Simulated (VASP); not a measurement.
# Li: self-consistent run

Li, I4/mmm (no. 139), 1 atom in the cell. PBEsol; PAW potentials Li_sv (PBE set).

What the run is for: stress.

## Input

INCAR:
```
SYSTEM = Li
ALGO = Normal
EDIFF = 1E-8
ENCUT = 1050
GGA = PS
GGA_COMPAT = .False.
ISIF = 2
ISMEAR = 1
KPAR = 2
LASPH = .True.
LCHARG = .False.
LREAL = .False.
LWAVE = .False.
NBANDS = 20
NELM = 120
PREC = Accurate
SIGMA = 0.05
```

KPOINTS:
```
Automatic mesh
0
Gamma
  21 21 21
  0 0 0
```

POSCAR:
```
Li
1.0
   -1.7546500000      1.7546500000      1.7809697500
    1.7546500000     -1.7546500000      1.7809697500
    1.7546500000      1.7546500000     -1.7809697500
Li
1
Direct
    0.0000000000      0.0000000000      0.0000000000
```

Commands:
```
cat potpaw_PBE.64/Li_sv/POTCAR > POTCAR
mpirun -np 2 vasp_std > vasp.out
```

## Result

- Pressure (GPa): -1.00
- Gap on the mesh (eV): 0.000
- Fermi level (eV): 0.421

VASP 6.6.1 took 173 s on 2 cores (Intel Xeon Platinum 8488C (Sapphire Rapids)), a shared host.
